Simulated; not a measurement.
**Run, FeWO4**

input.yaml

```yaml
crystal:
  lattice:
    - [4.678918, 0.0, 0.0]
    - [0.0, 5.704573, 0.0]
    - [-0.054211, 0.0, 4.913351]
  atoms:
    - { symbol: Fe, position: [0.5, 0.6833, 0.25] }
    - { symbol: Fe, position: [0.5, 0.3167, 0.75] }
    - { symbol: W, position: [0.0, 0.1823, 0.25] }
    - { symbol: W, position: [0.0, 0.8177, 0.75] }
    - { symbol: O, position: [0.2547, 0.3772, 0.4005] }
    - { symbol: O, position: [0.7453, 0.3772, 0.0995] }
    - { symbol: O, position: [0.7453, 0.6228, 0.5995] }
    - { symbol: O, position: [0.2547, 0.6228, 0.9005] }
    - { symbol: O, position: [0.2171, 0.8955, 0.436] }
    - { symbol: O, position: [0.7829, 0.8955, 0.064] }
    - { symbol: O, position: [0.7829, 0.1045, 0.564] }
    - { symbol: O, position: [0.2171, 0.1045, 0.936] }
  symmetry: { tolerance: 0.0003 }
kpoints:
  mp_grid: { grid: [5, 5, 5], shift: [0, 0, 0] }
  band_path:
    path:
      - [0.0, 0.0, 0.0]
      - [0.0, 0.5, 0.0]
      - [0.0, 0.5, 0.5]
      - [0.0, 0.0, 0.5]
      - [0.0, 0.0, 0.0]
      - [-0.5, 0.0, 0.5]
      - [-0.5, 0.5, 0.5]
      - [0.0, 0.5, 0.0]
      - [-0.5, 0.5, 0.0]
      - [-0.5, 0.0, 0.0]
      - [0.0, 0.0, 0.0]
    npoints: 6
magnetization:
  spin_polarized: false
scf:
  occupations: { method: fermi_dirac, width: 0.0442 }
  lower_state_search: "off"
  max_iter: 200
hamiltonian:
  pseudopotentials: { kind: paw }
  xc: r2scan
basis:
  ecutwfc: 500
  fft_grid_basis: typed
output:
  forces: true
  stress: true
  eigenvalues: true
  bader: true
  populations: true
  elf: true
  write_potential: true
  volumetric_format: npy
  dos:
    e_range: [-12, 8]
    de: 0.05
    projected: { site_lists: { Fe: [Fe], O: [O], W: [W] } }
checkpoint:
  read: saved_state
```

The saved state is an earlier solution for the same cell, perhaps on another mesh. 

Parts of the output:

```
Free energy (F): -34315.1474 eV
Harris-Foulkes:  -34315.1474 eV  (|F-HF|=3.37e-8)
Internal energy: -34315.1474 eV  (E = F + TS)
E sigma→0 (E₀):  -34315.1474 eV
Entropy (-TS):    0.0000 eV (-0.005 meV/atom)
Fermi energy:    11.6565 eV
--- Per-component energies (eV) ---
  E_band       = -1184.2286
  E_kinetic    = 2989.3109
  E_local      = -9950.9734  (includes V_loc(G=0)·N_el)
  E_nonlocal   = 834.7376
  E_hartree    = 3861.6811
  E_xc         = -1301.0015
  E_vxc        = -1682.9570  (∫ρ·V_xc dr)
  E_paw        = -21223.5115  (= ΣΔE_a)
  E_vpaw       = -1200.6632  (= ΣTr[D̂ρ^β])
  E_aug_tail   = 0.0088  (compensation charges beyond the density's cutoff)
  E_vtau       = 102.9483  (kinetic-family band-sum trace: ∫τ·v_τ [+ j·A + Jᵃ·Aᵃ] dr)
  E_ewald      = -9523.3889
  E_core_change = -2.0104  (= ΣΔE_core)
  E_smearing   =  0.0000  (= −TS)
--- Stress (GPa, compression-positive) ---
       -6.7587       0.0000       1.9203
        0.0000      -5.4223       0.0000
        1.9204       0.0000      -6.2535
  P = ⅓ Tr σ = -6.1448 GPa (-61.448 kbar)
--- Löwdin populations: 12 sites ---
  site symbol       q [e]
     0     Fe     14.9505
     1     Fe     14.9505
     2      W     12.0851
     3      W     12.0851
     4      O      6.6427
     5      O      6.6427
     6      O      6.6427
     7      O      6.6427
     8      O      6.7245
     9      O      6.7245
    10      O      6.7245
    11      O      6.7245
  spilling = 0.0043 (of n_electrons = 108.0000)
--- Bader charges: 12 sites ---
  site symbol  charge [e]  shift [e]
     0     Fe      1.3998     0.0009
     1     Fe      1.3998     0.0009
     2      W      3.0896     0.0080
     3      W      3.0896     0.0080
     4      O     -1.0751     0.0022
     5      O     -1.0752     0.0022
     6      O     -1.0751     0.0022
     7      O     -1.0751     0.0022
     8      O     -1.1695     0.0014
     9      O     -1.1695     0.0014
    10      O     -1.1695     0.0014
    11      O     -1.1695     0.0014
```

Origin: a known structure type with other elements, at an estimated volume, so it need not be a known compound. Caveats: no spin polarisation, so a magnetic state may lie lower; atoms or cell far from equilibrium.

Cost: the run behind this (12 atoms in its input) took 3.1 min on one thread (processor not recorded). The program was a development build.
